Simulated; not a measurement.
The elements of this relaxed trial crystal are hidden behind letters.

```
lattice vectors (Å)
   5.4448    0.0000    0.0000
   0.0000    5.4448    0.0000
   0.0000    0.0000    5.4448
fractional positions
X 0.5000 0.5000 0.0000
X 0.5000 0.0000 0.5000
X 0.0000 0.5000 0.5000
Z 0.0000 0.0000 0.0000
Q 0.2726 0.2726 0.7274
Q 0.2726 0.7274 0.2726
Q 0.7274 0.7274 0.7274
Q 0.7274 0.2726 0.2726
```

Level of theory: DFT PBE, scalar-relativistic, plane waves, PAW. Cutoff 420 eV, Γ-centred 4×4×4 mesh (8-atom cell), Gaussian smearing of 0.02 eV, no spin polarisation.

```
Space group                              : P-43m (No. 215)
Conventional cell                        : a = 5.445 Å
Volume per atom                          : 20.18 Å³
Density                                  : 4.68 g/cm³
Formation energy                         : −0.665 eV/atom
Gap on the 4×4×4 mesh of the 8-atom cell : 2.61 eV
```

Energies are uncorrected and count from the elements' standard states at the same level.

Task: X is an s-block element of period 2, Z is a d-block element of period 5 and Q is a p-block element of period 4. Which elements are they?

Result: X = Be, Z = Cd, Q = Se, so the formula is Be3CdSe4. Density times volume gives a mean mass of 4.68 × 20.18/1.6605 = 56.9 u per atom, and this set has 56.9 u. Around Be lie 4 Se at 2.30 Å; Cd has 4 Se at 2.57 Å; around Se lie 3 Be at 2.30 Å and 1 Cd at 2.57 Å. Other sets within the hints have nearly the same mass, so mass alone doesn't settle it; this one was computed.

Kohn–Sham gaps at this level usually fall short of measured ones. A structure relaxed within its symmetry needn't be a true minimum. Another cell of the same search, in Pmn2_1, lies 46 meV/atom lower, so this cell isn't the stable form at this level.

Run times: 3 of the runs behind this (PBE cell relaxation; inputs of 8 to 16 atoms) needed 18 s to 4.7 min of wall time each, on one thread of Intel Xeon 6975P-C (Granite Rapids). Launch command: `dft run input.yaml --threads 1 --pin off --max-ram 2560MiB --backend cpu --events-out ev --progress --plain --runs-dir out`. The hosts were shared, so the times are rough. The program was a development build.
